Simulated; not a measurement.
**Energy ranking of ZrNb₂F₅ structures**

Method: DFT PBE, scalar-relativistic, plane waves, PAW. All cells share a 420 eV cutoff and Γ-centred k meshes spaced at most about 0.3 Å⁻¹ (about 0.25 or finer for metals, 2π included). Spin is collinear in cells that carry moments; the others ran without spin or lost their moments.

The zero of energy is the elements' standard structures at the same level (F₂ as a molecule); no fitted shifts are applied.

Temperature and zero-point effects are left out. Only the structures computed here compete, so a lower one can exist. In I4/mmm an odd number of electrons in the primitive cell allows no gap without spin; a larger cell or a magnetic state could open one. A magnetic state wasn't ruled out in cells without spin, among them I4/mmm, Cmcm. Another magnetic order may lie lower.

Invented guesses were relaxed alike, and ends that match in structure, energy and magnetic state were merged. ΔE counts from the first row. Coordination counts F atoms around Nb and Zr (those within 1.25 times the shortest such distance or 1.15 times the sum of covalent radii, 1.27 where that leaves under three; the shortest distance is added where it exceeds 1.18 times the sum of covalent radii; a slash parts the counts of unlike sites). The ends were matched against large subsets of the Crystallography Open Database and the Materials Project, so a missing match doesn't prove that a structure is unreported.

```csv
#,reached from,type and space group,atoms,Å³/atom,coordination,ΔE (meV/atom),gap on mesh (eV),moments,in databases
1,CeAl2Pd5 type (I4/mmm),I4/mmm (No. 139),8,11.8,"Zr 12, Nb 4",0,0.00,none,no match
2,a cell proposed by chemical analogy,Cmcm (No. 63),16,14.5,"Zr 6, Nb 6",116,0.00,none,no match
3,random cell,P4mm (No. 99),8,15.2,"Zr 5, Nb 5/8 from 2.8 Å",163,0.00,"parallel, 1.6 μB, with smaller opposite ones on Nb",no match
```

The lowest: Space group I4/mmm (No. 139), tetragonal, a = 3.340 Å, c = 16.855 Å. Zr is surrounded by 12 F at 2.36–2.40 Å; Nb is surrounded by 4 F at 2.34 Å and 4 Nb at 2.91 Å; F on a site of symmetry 2mm is surrounded by 2 Nb at 2.34 Å, 6 F at 2.36–2.40 Å and 2 Zr at 2.40 Å; F on a site of symmetry 4/mmm is surrounded by 4 Zr at 2.36 Å and 8 F at 2.40 Å. Its energy over the elements is −2.17 eV/atom. It lies below the elements, which doesn't yet make it stable against other compounds or structures. An observed structure of this formula, if there is one, may be missing.

```
Zr Nb F
1.0
    -1.67020    1.67020    8.42767
     1.67020   -1.67020    8.42767
     1.67020    1.67020   -8.42767
Zr Nb F
1 2 5
Direct
  0.50000 0.50000 0.00000
  0.19939 0.19939 0.00000
  0.80061 0.80061 0.00000
  0.60247 0.10247 0.50000
  0.39753 0.89753 0.50000
  0.10247 0.60247 0.50000
  0.89753 0.39753 0.50000
  0.00000 0.00000 0.00000
```

The second: Space group Cmcm (No. 63), orthorhombic, a = 4.608 Å, b = 9.761 Å, c = 10.306 Å. Around Zr lie 4 F at 2.14–2.21 Å, 2 F at 2.35 Å, 2 Nb at 2.78 Å and 4 Nb at 3.49 Å; Nb is surrounded by 3 F at 2.22–2.33 Å, 1 F at 2.46 Å, 2 F at 2.61 Å, 2 Nb at 2.64 Å, 1 Zr at 2.78 Å and 2 Zr at 3.49 Å; F on a site of symmetry m has 1 Zr at 2.21 Å, 2 Nb at 2.22–2.25 Å and 2 F at 2.52–2.65 Å; around F on a second site of symmetry m lie 1 Zr at 2.14 Å, 1 Nb at 2.33 Å, 3 F at 2.60–2.70 Å and 2 Nb at 2.61 Å; 1 more site not described. Counting F atoms around Nb and Zr, the first has Zr 12, Nb 4 and the second has Zr 6, Nb 6. Cells relaxed within their symmetry can be saddle points.

Space group Cmcm (No. 63). a = 4.608 Å, b = 9.761 Å, c = 10.306 Å, α = 90.00°, β = 90.00°, γ = 90.00°
| atom | site | symmetry | x | y | z |
| --- | --- | --- | --- | --- | --- |
| Zr | 4c | m2m | 0.0000 | 0.1974 | 0.7500 |
| Nb | 8f | m.. | 0.5000 | 0.3121 | 0.9800 |
| F | 8f | m.. | 0.0000 | 0.0164 | 0.8785 |
| F | 8f | m.. | 0.0000 | 0.3722 | 0.8761 |
| F | 4c | m2m | 0.0000 | 0.2572 | 0.2500 |

Some types were kept out of the candidates beforehand, so the set may lack a known form.
